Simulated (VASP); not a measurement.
# GaAs (P1) in VASP: convergence with empty bands

Aim: find how far empty bands must go before the results for GaAs settle, at PBE. This setting moves, with any that are tied to it; all else stays.

All numbers are computed with VASP 6.6.1; they aren't measurements. Logs are shortened: lines on timing, memory, paths and dates and some standing lists are left out, and cuts for length are marked.

### Step 1. The cell of the first run

The typed cell holds 2 atoms: a = 5.456 Å, b = 3.215 Å, c = 3.215 Å, α = 99.51°, β = 90.00°, γ = 90.00°.

The cell was built by a generator and needn't be a form met in nature.

The cell isn't the ideal one: atoms moved at random, drawn with an rms of 0.02 Å.

### Step 2. With empty bands 1

INCAR

```
ALGO = Fast
EDIFF = 1E-6
ENCUT = 520
GGA = PE
ISIF = 2
ISMEAR = 0
LASPH = T
LCHARG = F
LREAL = F
LWAVE = F
NBANDS = 10
NELM = 60
PREC = Accurate
SIGMA = 0.02
```

KPOINTS

```
k-points
0
Gamma
  4 6 6
```

POSCAR

```
GaAs
1.0
    5.4563277200      0.0000000000      0.0000000000
    0.0000000000      2.4542578700      2.0771624700
    0.0000000000     -2.4542578700      2.0771624700
Ga As
1 1
Direct
    0.0040450000      0.1428150000      0.1457740000
    0.0005790000      0.6967410000      0.7016410000
```

Potentials or basis: VASP PAW PBE potentials, release 64 (Ga_d, As).

Launch:

```sh
> cat potpaw_PBE.64/Ga_d/POTCAR potpaw_PBE.64/As/POTCAR > POTCAR
> mpirun -np 1 vasp_std > vasp.out
```

OUTCAR:

```text
EDIFF = 1E-6
   ENCUT = 520
   GGA = PE
   ISIF = 2
   ISMEAR = 0
   LASPH = T
   LREAL = F
   NELM = 60
   PREC = Accurate

 Found     76 irreducible k-points:

 Following reciprocal coordinates:
            Coordinates               Weight
  0.000000  0.000000  0.000000      1.000000
  0.250000  0.000000  0.000000      2.000000
  0.500000  0.000000  0.000000      1.000000
  0.000000  0.166667  0.000000      2.000000
  0.000000  0.000000  0.166667      2.000000
  0.250000  0.166667  0.000000      2.000000
   k-points           NKPTS =     76   k-points in BZ     NKDIM =     76   number of bands    NBANDS=     10
   number of dos      NEDOS =    301   number of ions     NIONS =      2
   total plane-waves  NPLWV =  24192
   dimension x,y,z NGX =    42 NGY =   24 NGZ =   24
   dimension x,y,z NGXF=    84 NGYF=   48 NGZF=   48
   ions per type =               1   1
   NGX,Y,Z   is equivalent  to a cutoff of  12.80, 12.41, 12.41 a.u.
   NGXF,Y,Z  is equivalent  to a cutoff of  25.59, 24.82, 24.82 a.u.
 SYSTEM =  unknown system
   PREC   = accura    normal or accurate (medium, high low for compatibility)
   ISTART =      0    job   : 0-new  1-cont  2-samecut
   ICHARG =      2    charge: 1-file 2-atom 10-const
   ISPIN  =      1    spin polarized calculation?
   LNONCOLLINEAR =      F non collinear calculations
   LSORBIT =      F    spin-orbit coupling
   LASPH  =      T    aspherical Exc in radial PAW
   ENCUT  =  520.0 eV  38.22 Ry    6.18 a.u.  10.15  5.98  5.98*2*pi/ulx,y,z
   NELM   =     60;   NELMIN=  2; NELMDL= -5     # of ELM steps
   EDIFF  = 0.1E-05   stopping-criterion for ELM
   LREAL  =      F    real-space projection
   EDIFFG = 0.1E-04   stopping-criterion for IOM
   NSW    =      0    number of steps for IOM
   IBRION =     -1    ionic relax: 0-MD 1-quasi-New 2-CG
   NFREE  =      0    steps in history (QN), initial steepest desc. (CG)
   ISIF   =      2    stress and relaxation
   ISYM   =      2    0-nonsym 1-usesym 2-fastsym
   POTIM  = 0.5000    time-step for ionic-motion
   TEBEG  =    0.0;   TEEND  =   0.0 temperature during run
   PSTRESS=    0.0 pullay stress
   NELECT =      18.0000    total number of electrons
   NUPDOWN=      -1.0000    fix difference up-down
   EMIN   =  10.00;   EMAX   =-10.00  energy-range for DOS
   EFERMI =   0.00;   METHOD = LEGACY
   ISMEAR =     0;   SIGMA  =   0.02  broadening in eV -4-tet -1-fermi 0-gaus
   EFERMI_NEDOS =   21; number of points for ismear=-14 and -15
   IALGO  =     68    algorithm
   IMIX   =      4    mixing-type and parameters
     AMIX     =   0.40;   BMIX     =  1.00
     AMIX_MAG =   1.60;   BMIX_MAG =  1.00
  volume/ion in A,a.u.               =      27.82       187.71
  Fermi-wavevector in a.u.,A,eV,Ry     =   1.123894  2.123851 17.186028  1.263137
  Thomas-Fermi vector in A             =   2.260563
   LORBIT       =      0    0 simple, 1 ext, 2 COOP (PROOUT), +10 PAW based schemes
   GGA     = PE    functional components
   LHFCALC =     F    Hartree Fock is set to
   AEXX    =    0.0000 exact exchange contribution
   IVDW    =     0    specifies the selected vdW correction
   LEPSILON=     F    determine dielectric tensor
   LRPA    =     F    only Hartree local field effects (RPA)
 non-spin polarized calculation
 RMM-DIIS sequential band-by-band and
 Gauss-broadening in eV      SIGMA  =   0.02
  energy-cutoff  :      520.00
  volume of cell :       55.63
 maximum number of plane-waves:      1512
 NGX is ok and might be reduce to    42
   NGX = 21   NGY = 11   NGZ = 11

 number of electron      17.9999995 magnetization

 Free energy of the ion-electron system (eV)
  ---------------------------------------------------
  ext. energy  EPLUGINS =         0.00000000
  ---------------------------------------------------
  free energy    TOTEN  =        -3.56008870 eV

  energy without entropy =       -3.56008870  energy(sigma->0) =       -3.56008870

 E-fermi :   2.2573     XC(G=0):  -7.8759

 val. band max:        2.1274705236   @ k =   0.5000   0.1667   0.0000
 cond. band min:       2.6627221867   @ k =   0.0000   0.0000   0.0000
 fundamental gap:      0.5352516631
 Fermi energy:         2.2572836887

 k-point     1 :       0.0000    0.0000    0.0000
  band No.  band energies     occupation
      1     -14.3787      2.00000
      2     -13.5531      2.00000
      3     -13.3897      2.00000
      4     -13.3133      2.00000
      5     -13.1468      2.00000
      6     -11.4269      2.00000
      7      -1.7498      2.00000
      8       0.0058      2.00000
      9       2.6627      0.00000
     10       4.2476      0.00000

 k-point     2 :       0.2500    0.0000    0.0000
  band No.  band energies     occupation
      1     -14.3782      2.00000
      2     -13.5531      2.00000
      3     -13.3897      2.00000
      4     -13.3133      2.00000
      5     -13.1468      2.00000
      6     -11.4196      2.00000
      7      -1.9403      2.00000
      8       0.0099      2.00000
      9       2.6674      0.00000
     10       4.5980      0.00000

 k-point     3 :       0.5000    0.0000    0.0000
  band No.  band energies     occupation
      1     -14.3777      2.00000
      2     -13.5531      2.00000
      3     -13.3898      2.00000
      4     -13.3132      2.00000
      5     -13.1468      2.00000
      6     -11.4123      2.00000
      7      -2.1110      2.00000
      8       0.0137      2.00000
      9       2.6720      0.00000
     10       4.7484      0.00000

 k-point     4 :       0.0000    0.1667    0.0000
  band No.  band energies     occupation
      1     -14.2623      2.00000
      2     -13.5371      2.00000
      3     -13.4035      2.00000
      4     -13.3107      2.00000
      5     -13.1549      2.00000
      6     -11.2160      2.00000
      7      -1.8138      2.00000
      8      -1.3170      2.00000
      9       2.1162      2.00000
     10       4.9863      0.00000

 k-point     5 :       0.0000    0.0000    0.1667
  band No.  band energies     occupation
      1     -14.2625      2.00000
      2     -13.5374      2.00000
      3     -13.4034      2.00000
      4     -13.3106      2.00000
      5     -13.1549      2.00000
      6     -11.2164      2.00000
      7      -1.8079      2.00000
      8      -1.3175      2.00000
      9       2.1066      2.00000
     10       4.9879      0.00000

 k-point     6 :       0.2500    0.1667    0.0000
  band No.  band energies     occupation
      1     -14.2619      2.00000
      2     -13.5371      2.00000
      3     -13.4036      2.00000
      4     -13.3107      2.00000
      5     -13.1549      2.00000
      6     -11.2089      2.00000
      7      -1.8080      2.00000
      8      -1.5051      2.00000
      9       2.1219      2.00000
     10       5.7489      0.00000

 [... further k-points ...]
[... 5 lines left out ...]
  --------------------------------------------------------------------------------------
  -------------------------------------------------------------------------------------
  Total        0.0038681      6.4777555     33.3182346      0.0000452      0.0672335      0.2318337
  in kB        0.1114005    186.5580655    959.5585120      0.0013019      1.9363124      6.6767642
  external PRESSURE =     382.0759927 kB  Pullay stress =       0.0000000 kB

 VOLUME and BASIS-vectors are now :
 -----------------------------------------------------------------------------
  energy-cutoff  :      520.00
  volume of cell :       55.63
      direct lattice vectors                 reciprocal lattice vectors
     5.456327720  0.000000000  0.000000000     0.183273449  0.000000000  0.000000000
     0.000000000  2.454257870  2.077162470     0.000000000  0.203727573  0.240712995
     0.000000000 -2.454257870  2.077162470     0.000000000 -0.203727573  0.240712995

 POSITION                                       TOTAL-FORCE (eV/Angst)
 -----------------------------------------------------------------------------------
      0.02207     -0.00726      0.59945         0.151323      0.003833     12.249292
      0.00316     -0.01203      2.90467        -0.151323     -0.003833    -12.249292
 -----------------------------------------------------------------------------------
    total drift:                                0.000112     -0.000123      0.000642

  FREE ENERGIE OF THE ION-ELECTRON SYSTEM (eV)
  ---------------------------------------------------
  free  energy   TOTEN  =        -3.5600886994 eV

  energy  without entropy=       -3.5600886994  energy(sigma->0) =       -3.56008870
```

Wall time 29 s (1 thread of Intel Xeon Platinum 8488C (Sapphire Rapids), shared host); peak memory 0.19 GiB.

What came out:

```yaml
Free_energy: -3.5601 eV
Pressure: 38.2 GPa
Largest_force: 12.250 eV/Å
```

### Step 3. With empty bands 2

INCAR: that of step 2 with these lines changed.

```diff
@@ -10,3 +10,3 @@
 LWAVE = F
-NBANDS = 10
+NBANDS = 11
 NELM = 60
```

KPOINTS is that of step 2.

POSCAR is that of step 2.

Potentials or basis: VASP PAW PBE potentials, release 64 (Ga_d, As).

Launch:

```sh
> cat potpaw_PBE.64/Ga_d/POTCAR potpaw_PBE.64/As/POTCAR > POTCAR
> mpirun -np 1 vasp_std > vasp.out
```

Run time: 28 s. Hardware: 1 thread of Intel Xeon Platinum 8488C (Sapphire Rapids), shared host; peak memory 0.19 GiB.

What came out:

```yaml
Free_energy: -3.5601 eV
Pressure: 38.2 GPa
Largest_force: 12.251 eV/Å
Band_gap_on_the_k_mesh: none (metal or under the smearing width)
```

### Step 4. With empty bands 3

INCAR: that of step 3 with these lines changed.

```diff
@@ -10,3 +10,3 @@
 LWAVE = F
-NBANDS = 11
+NBANDS = 12
 NELM = 60
```

KPOINTS is that of step 3.

POSCAR is that of step 3.

Launch:

```sh
> cat potpaw_PBE.64/Ga_d/POTCAR potpaw_PBE.64/As/POTCAR > POTCAR
> mpirun -np 1 vasp_std > vasp.out
```

Run time: 31 s. Hardware: 1 thread of Intel Xeon Platinum 8488C (Sapphire Rapids), shared host; peak memory 0.19 GiB.

Results:

- Free energy: -3.5601 eV
- Pressure: 38.2 GPa
- Largest force: 12.251 eV/Å
- Band gap on the k mesh: none (metal or under the smearing width)

### Step 5. With empty bands 4

INCAR: that of step 4 with these lines changed.

```diff
@@ -10,3 +10,3 @@
 LWAVE = F
-NBANDS = 12
+NBANDS = 13
 NELM = 60
```

KPOINTS is that of step 4.

POSCAR is that of step 4.

Launch:

```sh
> cat potpaw_PBE.64/Ga_d/POTCAR potpaw_PBE.64/As/POTCAR > POTCAR
> mpirun -np 1 vasp_std > vasp.out
```

Run time: 30 s. Hardware: 1 thread of Intel Xeon Platinum 8488C (Sapphire Rapids), shared host; peak memory 0.19 GiB.

What came out:

```
Free energy            : -3.5601 eV
Pressure               : 38.2 GPa
Largest force          : 12.251 eV/Å
Band gap on the k mesh : none (metal or under the smearing width)
```

### Step 6. With empty bands 6

INCAR: that of step 5 with these lines changed.

```diff
@@ -10,3 +10,3 @@
 LWAVE = F
-NBANDS = 13
+NBANDS = 15
 NELM = 60
```

KPOINTS is that of step 5.

POSCAR is that of step 5.

Potentials or basis: VASP PAW PBE potentials, release 64 (Ga_d, As).

Launch:

```sh
> cat potpaw_PBE.64/Ga_d/POTCAR potpaw_PBE.64/As/POTCAR > POTCAR
> mpirun -np 1 vasp_std > vasp.out
```

It took 38 s on 1 thread of Intel Xeon Platinum 8488C (Sapphire Rapids), shared host; peak memory 0.2 GiB.

Results:

```yaml
Free_energy: -3.5601 eV
Pressure: 38.2 GPa
Largest_force: 12.251 eV/Å
Band_gap_on_the_k_mesh: none (metal or under the smearing width)
```

### Step 7. With empty bands 10

INCAR: that of step 6 with these lines changed.

```diff
@@ -10,3 +10,3 @@
 LWAVE = F
-NBANDS = 15
+NBANDS = 19
 NELM = 60
```

KPOINTS is that of step 6.

POSCAR is that of step 6.

Launch:

```sh
> cat potpaw_PBE.64/Ga_d/POTCAR potpaw_PBE.64/As/POTCAR > POTCAR
> mpirun -np 1 vasp_std > vasp.out
```

It took 46 s on 1 thread of Intel Xeon Platinum 8488C (Sapphire Rapids), shared host; peak memory 0.2 GiB.

What came out:

* Free energy: -3.5601 eV
* Pressure: 38.2 GPa
* Largest force: 12.251 eV/Å
* Band gap on the k mesh: none (metal or under the smearing width)

### Step 8. With empty bands 16

INCAR: that of step 7 with these lines changed.

```diff
@@ -10,3 +10,3 @@
 LWAVE = F
-NBANDS = 19
+NBANDS = 25
 NELM = 60
```

KPOINTS is that of step 7.

POSCAR is that of step 7.

Launch:

```sh
> cat potpaw_PBE.64/Ga_d/POTCAR potpaw_PBE.64/As/POTCAR > POTCAR
> mpirun -np 1 vasp_std > vasp.out
```

It took 57 s on 1 thread of Intel Xeon Platinum 8488C (Sapphire Rapids), shared host; peak memory 0.22 GiB.

The run converged. Its results:

* Free energy: -3.5601 eV
* Pressure: 38.2 GPa
* Largest force: 12.251 eV/Å
* Band gap on the k mesh: none (metal or under the smearing width)

### Step 9. Result

| empty bands | energy less the tightest run, at zero smearing (meV/atom) | SCF cycles | CPU time (s) | peak memory (GiB) |
| --- | --- | --- | --- | --- |
| 1 | 0.00 | 17 | 28 | 0.19 |
| 2 | 0.00 | 15 | 27 | 0.19 |
| 3 | 0.00 | 15 | 30 | 0.19 |
| 4 | 0.00 | 14 | 29 | 0.19 |
| 6 | 0.00 | 14 | 37 | 0.2 |
| 10 | 0.00 | 14 | 45 | 0.2 |
| 16 | 0.00 | 13 | 56 | 0.22 |

Against the tightest run, the energy stays within 1 meV/atom from 1 on. The tightest run that finished is the yardstick and may itself not be fully converged.
